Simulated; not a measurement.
A crystal relaxed with r2SCAN in a PAW code has space group R3m:H (No. 160) and a = 3.865 Å, c = 18.934 Å.

```tsv
atom	site	x	y	z
Al	3a	0.6667	0.3333	0.3331
Xx	3a	0.3333	0.6667	0.1668
P	3a	0.3333	0.6667	0.2918
P	3a	0.0000	0.0000	0.1250
```

r2SCAN gives an indirect gap of 1.88 eV, from Γ to k = (0.065, -0.469, -0.469); the least direct gap is 2.29 eV at Γ. The HSE06 gap is indirect, 2.26 eV (Γ to F), below the direct gap of 2.74 eV at Γ. The PBE0 gap is indirect, 2.92 eV (Γ to F), below the direct gap of 3.40 eV at Γ. Meshes: r2SCAN 8×8×8, HSE06 6×6×6, PBE0 6×6×6.

Task: Which element is Xx?
A. Ga
B. In
C. B
D. Tl

Result: A. Xx is Ga: AlGaP2 as one 4-atom ordering (R3m) on the zincblende lattice. Around Al lie 4 P at 2.37 Å; around Ga lie 4 P at 2.37 Å; around P lie 3 Al at 2.37 Å and 1 Ga at 2.37 Å; around P lie 3 Ga at 2.37 Å and 1 Al at 2.37 Å.

Spin-unpolarised throughout. Whether this structure exists isn't addressed.

Where an edge lies off the special points, it is a point of the mesh or the k point where a search put PBE's edge or least direct gap, reused for the other functionals, whose own edges may lie a little apart.

Coordinates of k points refer to the reciprocal vectors of the primitive cell of the runs.

Wall-clock times with 4 atoms in the input: PBE band structure, 17 s; r2SCAN single point, 31 s; PBE relaxation, 78 s; r2SCAN relaxation, 78 s; PBE0 single point, 8.5 min; HSE06 single point, 8.6 min. They ran on 2 threads of Arm Neoverse N1. This isn't a like-for-like benchmark. The hosts were shared, so the times are rough. The program was a development build.
